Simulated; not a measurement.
# ⁹¹Zr NMR of the central transition in ZrSnF6

Cell: a diffraction structure from the COD, ions relaxed with PBE at fixed cell.

Space group P2/c (No. 13); a = 6.6119, b = 5.2503, c = 7.3928 Å, β = 120.40°.

| site | Wyckoff | site symmetry | x | y | z |
| --- | --- | --- | --- | --- | --- |
| Zr | 2e | 2 | 0.0000 | 0.5187 | 0.7500 |
| Sn | 2f | 2 | 0.5000 | 0.9783 | 0.2500 |
| F5 | 4g | 1 | 0.2364 | 0.8036 | 0.9144 |
| F9 | 4g | 1 | 0.1155 | 0.3126 | 0.0327 |
| F13 | 4g | 1 | 0.3019 | 0.3215 | 0.8104 |

One atom of each set is listed.

Method: Kohn–Sham DFT, r2SCAN, plane waves and PAW, scalar-relativistic, 500 eV cutoff, Γ-centred 4×4×4 k-points, Fermi–Dirac smearing 0.02 eV.

⁹¹Zr has I = 5/2 and Q = -176.0 mb (Pyykkö 2018); at 23.5 T its Larmor frequency is ν₀ = 93.4 MHz. Only the quadrupole interaction is simulated: positions count from each site's isotropic chemical shift, and shift anisotropy, dipolar and J coupling are left out.

(1) Simulate the second-order pattern (static powder, Gaussian broadening 9 kHz) of site Zr (8 F at 2.06–2.28 Å).

Answers

(1) The calculation gives C_Q = 22.0 MHz and η = 0.25, so ν_Q = 3.30 MHz and the centre of gravity lies at -339 ppm (-31.7 kHz).

(offset (kHz), height): (-140.7, 0), (-131.1, 20), (-121.6, 52), (-112.0, 58), (-102.4, 64), (-92.8, 73), (-83.3, 93), (-73.7, 100), (-64.1, 77), (-54.6, 67), (-45.0, 62), (-35.4, 59), (-25.8, 58), (-16.3, 57), (-6.7, 56), (2.9, 50), (12.5, 47), (22.0, 52), (31.6, 60), (41.2, 83), (50.8, 95), (60.3, 59), (69.9, 20), (79.5, 0)

The largest force is 0.4 eV/Å, so the atoms aren't at the calculated equilibrium and relaxing them would move these values. Without spin–orbit coupling (the program notes it for Zr) the gradients can shift by some per cent, and by up to a factor of two, as the program warns.

Cost: the run behind this (16 atoms in its input) needed 1.7 min of wall time on one thread of Arm Neoverse V2, with a peak memory of 1.2 GiB. Launch command: `dft run input.yaml --threads 1 --pin off --max-ram 3072MiB --backend cpu --events-out ev --progress --plain --runs-dir out`. The host was shared with other jobs. The program was a development build.
